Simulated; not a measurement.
**Two states of LiMnO₂**

```xyz
8
Lattice="1.4529 2.5165 0.0000 -2.9058 5.0329 0.0000 0.0000 -1.6776 4.8349" Properties=species:S:1:pos:R:3 pbc="T T T"
Li    0.0000    0.0000    0.0000
Li   -1.4529    2.5165    0.0000
Mn    0.0000    1.6776    2.4175
Mn   -1.4529    4.1941    2.4175
O     0.0000    0.0000    3.4768
O    -1.4529    2.5165    3.4768
O     0.0000    3.3553    1.3581
O    -1.4529    5.8718    1.3581
```

Method: PBE, with U_eff = 6.54 eV on Mn d, V = 0.39 eV between Mn d and O p within 2.381 Å (all-electron-ortho-atomic projectors); PAW, plane waves to 420 eV, 7×7×7 Γ-centred mesh, fermi-dirac occupations (width 0.1 eV), atoms fixed.

State A: Mn3 up, Mn4 down (collinear spin). State B: Mn3 up, Mn4 up (collinear spin).

**Question.** Which state is lower, and how do they differ?

**Answer.** State A is lower by 8.8 meV an atom at zero smearing; in free energy at this smearing B lies +8.3 meV an atom from A. So small a gap isn't resolved on this mesh where a state is a metal.

```csv
state,free energy (meV/atom),largest moment in a small sphere (μB),net moment (μB/cell),gap on mesh (eV),pressure (GPa),largest force (eV/Å)
A,0.0,3.46,0.00,0.30,18.9,2.26
B,8.3,3.51,8.00,0.14,20.3,2.21
```

Origin: a known structure type with other elements, at an estimated volume, so it need not be a known compound. Caveats: atoms or cell far from equilibrium; the state breaks the symmetry of the cell; another magnetic order, which this cell may not hold, can open a gap; the k mesh is coarse if the cell is a metal; the gap is not wide against the smearing.

Timing: of two timed runs behind this (inputs of 8 atoms), the shorter took 3.2 min of wall time and the longer 3.3 min, on one thread (processor not recorded). The program was a development build.
